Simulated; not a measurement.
Theory: DFT PBE, scalar-relativistic, plane waves, PAW. Settings: cutoff 420 eV, Γ-centred meshes spaced at most about 0.3 Å⁻¹, and about 0.25 Å⁻¹ or finer for metals (2π included), Gaussian smearing. No spin polarisation.

Each guess is relaxed in cell and atoms at zero pressure, on a coarse mesh first where it starts far from rest and then on a converged one. The steps can't lower the symmetry of the start, but it can rise. Energies are static (0 K, no zero-point motion).

Two unrelaxed guesses for Li₄SiC₂:

Guess 1.

```
CELL_PARAMETERS angstrom
2.10610 1.21596 6.74772
-2.10610 1.21596 6.74772
0.00000 -2.43192 6.74772
ATOMIC_POSITIONS crystal
Li 0.38790 0.38790 0.38790
Li 0.61210 0.61210 0.61210
Li 0.20832 0.20832 0.20832
Li 0.79168 0.79168 0.79168
Si 0.00000 0.00000 0.00000
C 0.08893 0.08893 0.08893
C 0.91107 0.91107 0.91107
```

Guess 2.

```
CELL_PARAMETERS angstrom
-2.86076 2.86076 2.49709
2.86076 -2.86076 2.49709
2.86076 2.86076 -2.49709
ATOMIC_POSITIONS crystal
Li 0.27381 0.50000 0.77381
Li 0.50000 0.27381 0.77381
Li 0.50000 0.72619 0.22619
Li 0.72619 0.50000 0.22619
Si 0.00000 0.00000 0.00000
C 0.75000 0.25000 0.50000
C 0.25000 0.75000 0.50000
```

**Question.** Where do they end, and which end is lower?

**Answer.** Guess 2 ends lower, by 13 meV/atom. Guess 1: R-3m at 14.8 Å³/atom → R-3m at 11.8 Å³/atom; Guess 2: I4/mmm at 11.7 Å³/atom → I4/mmm at 14.4 Å³/atom. Counting C or Si atoms around Li (for each partner element, those within 1.25 times its shortest distance or 1.15 times the sum of covalent radii, where it is the nearest in units of that sum or under 1.3; a slash parts the counts of unlike sites), the end of guess 1 has Li 4/6 and the end of guess 2 has Li 4. The end of guess 2 holds C–C chains (shortest 1.35 Å); in the end of guess 1 the shortest C–C distance is 3.47 Å. End of guess 1. Conventional cell: a = 3.901 Å, c = 18.858 Å. Li on its first site has 3 C at 2.26 Å, 3 Li at 2.42 Å and 3 Si at 2.72 Å; Si has 2 C at 1.73 Å and 6 Li at 2.72 Å; around C lie 1 Si at 1.73 Å, 1 Li at 2.13 Å and 6 Li at 2.26–2.35 Å; 1 more site not described. End of guess 2. Conventional cell: a = 8.655 Å, c = 2.691 Å. Around Li lie 2 C at 2.26 Å and 2 Si at 2.56 Å; Si is surrounded by 8 Li at 2.56 Å and 2 Si at 2.69 Å; C has 2 C at 1.35 Å and 4 Li at 2.26 Å.

Ends held by symmetry can be saddle points. Even the lowest of the cells shown lies +0.15 eV/atom against the elements. For metals, differences of a few meV/atom aren't resolved. Some structure types and database cells were kept out of the candidates from the start, so a known form may be missing.
